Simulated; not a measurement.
All numbers below come from an electronic-structure code, DFT PBE, scalar-relativistic, plane waves, PAW. Settings: cutoff 420 eV, Γ-centred meshes spaced at most about 0.3 Å⁻¹, and about 0.25 Å⁻¹ or finer for metals (2π included), Gaussian smearing. No spin polarisation.

Each guess is relaxed in cell and atoms at zero pressure, on a coarse mesh first where it starts far from rest and then on a converged one. The steps can't lower the symmetry of the start, but it can rise. Energies are static (0 K, no zero-point motion).

Two unrelaxed guesses for SrGe₂Mo₂:

A.

```yaml
crystal:
  lattice:
    - [3.89699, 0.00000, 0.00000]
    - [0.00000, 3.89699, 0.00000]
    - [0.00000, 0.00000, 7.05543]
  atoms:
    - { symbol: Sr, position: [0.50000, 0.50000, 0.69814] }
    - { symbol: Ge, position: [0.50000, 0.50000, 0.99503] }
    - { symbol: Ge, position: [0.50000, 0.50000, 0.33134] }
    - { symbol: Mo, position: [0.50000, 0.00000, 0.26959] }
    - { symbol: Mo, position: [0.00000, 0.50000, 0.26959] }
```

B.

```yaml
crystal:
  lattice:
    - [3.85370, 0.00000, 0.00000]
    - [0.00000, 3.85370, 0.00000]
    - [0.00000, 0.00000, 7.33693]
  atoms:
    - { symbol: Sr, position: [0.00000, 0.00000, 0.00000] }
    - { symbol: Ge, position: [0.50000, 0.50000, 0.30474] }
    - { symbol: Ge, position: [0.50000, 0.50000, 0.69526] }
    - { symbol: Mo, position: [0.00000, 0.00000, 0.65318] }
    - { symbol: Mo, position: [0.00000, 0.00000, 0.34682] }
```

**Question.** Where do they end, and which end is lower?

**Answer.** B ends lower, by 0.37 eV/atom. A: P4mm at 21.4 Å³/atom → P4/mmm at 27.5 Å³/atom; B: P4/mmm at 21.8 Å³/atom → P4/mmm at 21.1 Å³/atom. Counting Ge atoms around Mo and Sr (those within 1.25 times the shortest such distance or 1.15 times the sum of covalent radii, 1.27 where that leaves under three), the end of A has Sr 2, Mo 4 and the end of B has Sr 8, Mo 4. End of A. Conventional cell: a = 3.647 Å, c = 10.326 Å. Sr is surrounded by 2 Ge at 3.13 Å and 4 Sr at 3.65 Å; Ge is surrounded by 4 Mo at 2.73 Å and 1 Sr at 3.13 Å; Mo has 4 Mo at 2.58 Å and 4 Ge at 2.73 Å. End of B. Conventional cell: a = 3.417 Å, c = 9.051 Å. Sr is surrounded by 8 Ge at 3.39 Å, 4 Sr at 3.42 Å and 2 Mo at 3.43 Å; Ge has 4 Mo at 2.63 Å and 4 Sr at 3.39 Å; Mo is surrounded by 1 Mo at 2.20 Å, 4 Ge at 2.63 Å, 4 Mo at 3.42 Å and 1 Sr at 3.43 Å.

Ends held by symmetry can be saddle points. Even the lowest of the cells shown lies +0.07 eV/atom against the elements. Some structure types and database cells were kept out of the candidates from the start, so a known form may be missing.
